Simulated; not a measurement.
What a trial cell of TiCo3 relaxes into

The calculation used DFT PBE, scalar-relativistic, plane waves, PAW. Cutoff 420 eV, Γ-centred k mesh, Gaussian smearing, collinear spin, first started from parallel moments.

TiCo3 was placed on the A15 structure type (Pm-3n, No. 223), with Ti in place of Si, Co in place of Cr, at a guessed volume.

```xyz
8
Lattice="4.5626 0.0000 0.0000 0.0000 4.5626 0.0000 0.0000 0.0000 4.5626" Properties=species:S:1:pos:R:3 pbc="T T T"
Ti    0.0000    0.0000    0.0000
Ti    2.2813    2.2813    2.2813
Co    0.0000    2.2813    1.1406
Co    0.0000    2.2813    3.4219
Co    1.1406    0.0000    2.2813
Co    3.4219    0.0000    2.2813
Co    2.2813    3.4219    0.0000
Co    2.2813    1.1406    0.0000
```

Steps on the 4×4×4 mesh (8 atoms). 4 of 4 steps are shown, and the free energy counts from the last. Trial steps that were taken back and renewals of the plane-wave basis can be among the rows.

```
step  ΔF (meV/atom) V (Å³/atom) P (GPa)
   1            5.7        11.87     5.42
   2            0.7        12.11     1.62
   3            0.3        12.21     0.07
   4            0.0        12.21     0.11
```

A final relaxation ran on a 8×8×8 mesh. The relaxed crystal, Pm-3n (No. 223):

```
Ti Co
1.0
     4.60535    0.00000    0.00000
     0.00000    4.60535    0.00000
     0.00000    0.00000    4.60535
Ti Co
2 6
Direct
  0.00000 0.00000 0.00000
  0.50000 0.50000 0.50000
  0.00000 0.50000 0.25000
  0.00000 0.50000 0.75000
  0.25000 0.00000 0.50000
  0.75000 0.00000 0.50000
  0.50000 0.75000 0.00000
  0.50000 0.25000 0.00000
```

```
Volume per atom          : 12.21 Å³
Density                  : 7.64 g/cm³
Energy over the elements : -0.12 eV/atom
Gap on the 8×8×8 mesh    : 0 eV (a metal)
Net moment per atom      : 0.98 μB
Largest site moment      : 1.47 μB
```

Energies over the elements count from the elements' standard structures at the same level, with no empirical corrections.

The final run used a 8×8×8 mesh on its 8-atom cell and 0.10 eV smearing. For metals, differences of a few meV/atom aren't resolved.

A structure relaxed within its symmetry needn't be a true minimum.

Time and hardware: 5 timed runs behind this (inputs of 2 to 8 atoms) took 5.6 s to 1.8 min of wall time each (median 45 s), on 1 to 4 threads (processor not recorded). Of these: PBE single point, 15 s on one thread; PBE cell relaxation (2 runs), 64 s to 1.8 min each on one thread. This isn't a like-for-like benchmark. The program was a development build.
